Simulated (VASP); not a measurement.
The system is NbW.

```
Nb W
1.0
     2.80065    0.00000    0.00000
    -1.40033    2.42543    0.00000
     0.00000    0.00000    3.99328
Nb W
1 1
Direct
  0.33333 0.66667 0.00000
  0.66667 0.33333 0.50000
```

The cell was built by a generator and needn't be a form met in nature.

| Item | Value |
| --- | --- |
| Program | VASP 6.6.1 |
| Task | single point |
| Functional | PBE |
| Potentials or basis | VASP PAW PBE potentials, release 64 (Nb_sv, W_sv) |
| Cutoff | 520 eV |
| k mesh | 11 × 11 × 7 |
| Occupations | fermi-dirac, width 0.05 eV |
| Spin | no spin polarisation |

On this cell: pressure 87.5 GPa; largest force under 0.003 eV/Å; band gap on the k mesh none (metal or under the smearing width).

The same run follows on a disturbed copy (atoms moved at random, drawn with an rms of 0.05 Å):

```
CELL_PARAMETERS angstrom
2.80065 0.00000 0.00000
-1.40033 2.42543 0.00000
0.00000 0.00000 3.99328
ATOMIC_POSITIONS crystal
Nb 0.32643 0.66695 0.99536
W 0.66642 0.34477 0.50058
```

Q: What changes?

A: The energy (extrapolated to zero smearing) moves by +2.4 meV/atom; pressure 87.6 GPa; largest force 0.502 eV/Å; band gap on the k mesh none (metal or under the smearing width).

Forces on the atoms (eV/Å):
```
Nb   0.002 -0.016  0.501
W   -0.002  0.016 -0.501
```

Stress tensor (GPa, compression positive):
```
84.83  0.18  0.00
 0.18 81.32 -0.04
 0.00 -0.04 96.71
```

Caveats: the pressure on the cell as given is tens of GPa (some runs); the cell as given lies far from equilibrium (some runs).

Of two timed runs behind this (PBE single point; inputs of 2 atoms), the shorter took 18 s of wall time and the longer 2.3 min, on one MPI rank of Intel Xeon Platinum 8559C (Emerald Rapids). Launch command: `mpirun -np 1 vasp_std > vasp.out`. The hosts were shared with other jobs.
